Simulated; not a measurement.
Level of theory: DFT PBE, scalar-relativistic, plane waves, PAW. All cells share a 420 eV cutoff and Γ-centred k meshes spaced at most about 0.3 Å⁻¹ (about 0.25 or finer for metals, 2π included). No spin polarisation.

All energies are static (0 K, no zero-point motion).

Two relaxed structures of ZrTi2Si2:

A.

```yaml
crystal:
  lattice:
    - [4.28471, 0.00000, 0.00000]
    - [-2.14236, 3.71067, 0.00000]
    - [0.00000, 0.00000, 7.33516]
  atoms:
    - { symbol: Zr, position: [0.00000, 0.00000, 0.00000] }
    - { symbol: Ti, position: [0.33333, 0.66667, 0.50000] }
    - { symbol: Ti, position: [0.66667, 0.33333, 0.50000] }
    - { symbol: Si, position: [0.00000, 0.00000, 0.65504] }
    - { symbol: Si, position: [0.00000, 0.00000, 0.34496] }
```

B.

```yaml
crystal:
  lattice:
    - [3.93066, 0.00000, 0.00000]
    - [-1.96533, 3.40405, 0.00000]
    - [0.00000, 0.00000, 6.93771]
  atoms:
    - { symbol: Zr, position: [0.00000, 0.00000, 0.00000] }
    - { symbol: Ti, position: [0.66667, 0.33333, 0.62922] }
    - { symbol: Ti, position: [0.33333, 0.66667, 0.37078] }
    - { symbol: Si, position: [0.66667, 0.33333, 0.22111] }
    - { symbol: Si, position: [0.33333, 0.66667, 0.77889] }
```

Question: Which form is favoured at zero pressure, and by what margin per atom?

Answer: B is lower, by 0.96 eV/atom. A has space group P6/mmm (No. 191), 23.3 Å³/atom and no gap on its mesh; B has space group P-3m1 (No. 164), 18.6 Å³/atom and no gap. Counting Si atoms around Ti and Zr (those within 1.25 times the shortest such distance or 1.15 times the sum of covalent radii; a plus sign parts nearer from farther groups), A has Zr 2, Ti 6 and B has Zr 6, Ti 3+1. A holds Si–Si pairs (shortest 2.27 Å); in B the shortest Si–Si distance is 3.82 Å. The denser one is the lower, and pressure would at first widen the difference. Both come from invented guesses. Shaken at random and relaxed again, B came back.

Cells without such a test can be saddle points.
